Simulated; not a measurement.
Input

```yaml
crystal:
  lattice:
    - [0.0, 2.5506290094, 2.5506290094]
    - [2.5506290094, 0.0, 2.5506290094]
    - [2.5506290094, 2.5506290094, 0.0]
  atoms:
    - { symbol: Pb, position: [0.0, 0.0, 0.0] }
hamiltonian:
  xc: rpbe
  pseudopotentials:
    kind: paw_fr
    paw:
      Pb: "pseudopotentials/Pb.paw"
basis:
  ecutwfc: 420
  fft_grid_basis: typed
kpoints:
  mp_grid: { grid: [11, 11, 11], shift: [0, 0, 0] }
magnetization:
  noncollinear: true
  spin_orbit: true
scf:
  occupations: { method: fermi_dirac, width: 0.1 }
```

Terminal output

```
Engine: dft, aarch64-unknown-linux-gnu
Pseudopotentials: kind: paw_fr
Pseudopotential: Pb, paw_fr, valence charge 14, recommended cutoff 420 eV (normal) 
Functional definition: RPBE
  parameter kappa = 0.804
  parameter beta = 0.06672455060314922
  exchange = rpbe_x(kappa = kappa, mu = beta*pi^2/3)
  correlation = pbe_c(beta = beta)
non-collinear run that drives no moment, with spin-orbit: no starting moment large enough to seed its density (crystal.atoms[].spin), no starting occupations that ask for one, no magnetisation constraint and no magnetic field, so the semilocal B_xc is pinned to zero
Crystal: 1 atoms, lattice volume = 33.187 Å³
Basis set: ecut = 420 eV, 645 PW (Γ)
Bands: 22, of which v1, the nominal top of the filled ones, is band 14 counted from 1 (13 counted from 0)
Symmetry: 48 space group operations + 48 with time reversal
Magnetic group: BNS 225.117 (UNI 1619), of the structure as read, at distance tolerance 3.2e-5 Å
k-points: 56 of 1331
Projection manifold: j_resolved (fully-relativistic pseudo-atomic orbitals)
Non-local potential: Pb, projectors of the file, l = 0: 2, l = 1: 4, l = 2: 4, l = 3: 4
PAW form: soft (Blöchl's): semilocal exchange-correlation on the pseudo side does not see the compensation charge
PAW frozen core: Pb, regenerated for the run's functional, and the local potential with it (the file was generated under x = pbe(κ = 0.804, μ = 0.2195149727645171), c = pbe(β = 0.06672455060314922))
PAW one-centre angular grid: Pb, 590 points (default); XC on 96 Gauss nodes
Initial density: superposition of atomic densities (chi_scale 0.1, normalization cell)
Initial wavefunctions: pseudopotential atomic-orbital guess
Functional: x = rpbe, c = pbe(β = 0.06672455060314922)
SCF iter   1: F=—  HF=-11960.294915 eV  |F-HF|=—  |Δ(HF+E_count)|=         —  Δρ=4.37e-3  dr2=9.43e-3  dr2_m=0.00e0 (ungated)  ethr=3.10e-3  |M|=0.00e0 ∫|m|=0.00e0 μB  |m|>n=0.0e0 m-floor=0.0e0 τ_xc=0.0e0  β_m=0.30  ⟨swp⟩=11.2  Hψ=4455  notcnv=0  defer=14
SCF iter   2: F=—  HF=-11960.293894 eV  |F-HF|=—  |Δ(HF+E_count)|=   1.02e-3  Δρ=3.69e-3  dr2=6.82e-3  dr2_m=0.00e0 (ungated)  ethr=6.74e-5  |M|=0.00e0 ∫|m|=0.00e0 μB  |m|>n=0.0e0 m-floor=0.0e0 τ_xc=0.0e0  β_m=0.50  ⟨swp⟩=1.4  Hψ=868  notcnv=0  defer=24
SCF iter   3: F=—  HF=-11960.293544 eV  |F-HF|=—  |Δ(HF+E_count)|=   3.50e-4  Δρ=1.78e-3  dr2=6.90e-4  dr2_m=0.00e0 (ungated)  ethr=4.87e-5  |M|=0.00e0 ∫|m|=0.00e0 μB  |m|>n=0.0e0 m-floor=0.0e0 τ_xc=0.0e0  β_m=0.56  ⟨swp⟩=2.0  Hψ=1057  notcnv=0  defer=24
SCF iter   4: F=—  HF=-11960.293558 eV  |F-HF|=—  |Δ(HF+E_count)|=   1.39e-5  Δρ=8.67e-4  dr2=1.88e-4  dr2_m=0.00e0 (ungated)  ethr=4.93e-6  |M|=0.00e0 ∫|m|=0.00e0 μB  |m|>n=0.0e0 m-floor=0.0e0 τ_xc=0.0e0  β_m=0.78  ⟨swp⟩=1.0  Hψ=594  notcnv=0  defer=30
SCF iter   5: F=—  HF=-11960.293522 eV  |F-HF|=—  |Δ(HF+E_count)|=   3.51e-5  Δρ=1.27e-4  dr2=7.24e-6  dr2_m=0.00e0 (ungated)  ethr=1.35e-6  |M|=0.00e0 ∫|m|=0.00e0 μB  |m|>n=0.0e0 m-floor=0.0e0 τ_xc=0.0e0  β_m=0.86  ⟨swp⟩=2.0  Hψ=943  notcnv=0  defer=30
SCF iter   6: F=—  HF=-11960.293521 eV  |F-HF|=—  |Δ(HF+E_count)|=   1.73e-6  Δρ=5.05e-5  dr2=9.76e-7  dr2_m=0.00e0 (ungated)  ethr=5.17e-8  |M|=0.00e0 ∫|m|=0.00e0 μB  |m|>n=0.0e0 m-floor=0.0e0 τ_xc=0.0e0  β_m=0.93  ⟨swp⟩=2.1  Hψ=927  notcnv=0  defer=30
SCF iter   7: F=-11960.293520 eV  HF=-11960.293520 eV  |F-HF|=8.65e-9  |Δ(HF+E_count)|=   4.19e-7  Δρ=5.05e-6  dr2=1.04e-8  dr2_m=0.00e0 (ungated)  ethr=7.14e-10  |M|=0.00e0 ∫|m|=0.00e0 μB  |m|>n=0.0e0 m-floor=0.0e0 τ_xc=0.0e0  ⟨swp⟩=1.8  Hψ=1784  notcnv=0
SCF 1 converged in 7 iterations: F = -11960.293520 eV  dr2 = 1.04e-8
SCF converged after 7 iterations
Magnetization: |M| = 0.0000 μB,  M = (+0.0000, +0.0000, +0.0000) μB
Absolute magnetization: 0.0000 μB (∫|m|)
  site 0: m = (+0.0000, +0.0000, +0.0000) μB, |m| = 0.0000 μB  (R = 1.49 Å)
Free energy (F): -11960.293520 eV
Harris-Foulkes:  -11960.293520 eV  (|F-HF|=8.65e-9)
Internal energy: -11960.272948 eV  (E = F + TS)
E sigma→0 (E₀):  -11960.283234 eV
Entropy (-TS):   -0.020572 eV (-20.572 meV/atom)
Fermi energy:    9.698485 eV
--- Per-component energies (eV) ---
  E_band       = -51.423083
  E_kinetic    = 288.864114
  E_local      = -1076.591603  (includes V_loc(G=0)·N_el)
  E_nonlocal   = 350.190312
  E_hartree    = 426.736536
  E_xc         = -220.804843
  E_vxc        = -131.824152  (∫ρ·V_xc dr)
  E_paw        = -10460.426640  (= ΣΔE_a)
  E_vpaw       = -335.539120  (= ΣTr[D̂ρ^β])
  E_aug_tail   = 0.000056  (compensation charges beyond the density's cutoff)
  E_ewald      = -1268.314216
  E_core_change = 0.073337  (= ΣΔE_core)
  E_smearing   = -0.020572  (= −TS)
  E_closure    = 0.000000  (closes the sum)
  Σ components = -11960.293520   (vs F -11960.293520, Δ=0.00e0)
```

Time and hardware: a run of the calculation behind this needed 2.7 s (wall time) on 4 threads (processor not recorded). The program was a development build.
